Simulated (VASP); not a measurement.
# BH₃: self-consistent run

BH₃, molecule in box, 4 atoms in the cell. LDA; PAW potentials B, H (LDA set).

What the run is for: levels.

## Input

INCAR:
```
ALGO = Normal
EDIFF = 1E-8
EFERMI = MIDGAP
ENCUT = 580
GGA = CA
GGA_COMPAT = F
ISIF = 0
ISMEAR = 0
LASPH = T
LCHARG = F
LREAL = F
LWAVE = F
NBANDS = 27
NELM = 120
PREC = Accurate
SIGMA = 0.03
```

KPOINTS:
```
k-points
0
Gamma
  1 1 1
```

POSCAR:
```
BH3
1.0
   11.0000000000      0.0000000000      0.0000000000
    0.0000000000     11.0000000000      0.0000000000
    0.0000000000      0.0000000000     11.0000000000
B H
1 3
Direct
    0.4880000000      0.5199409100      0.5052681800
    0.5760272700      0.5560136400      0.5574409100
    0.4616272700      0.4147863600      0.5096409100
    0.4263363600      0.5890318200      0.4487409100
```

Commands:
```
cat potpaw_LDA.64/B/POTCAR potpaw_LDA.64/H/POTCAR > POTCAR
mpirun -np 1 vasp_gam > vasp.out
```

## Result

- Gap on the mesh (eV): 5.099
- Fermi level (eV): -5.832

Levels at the zone centre (eV from the valence top there):

| 1 | 2 | 3 |
|---|---|---|
| -0.000 | 0.000 | 5.099 |

The largest force is 0.179 eV/A.

VASP 6.6.1 took 116 s on 1 core (Intel Xeon Platinum 8488C (Sapphire Rapids)), a shared host.
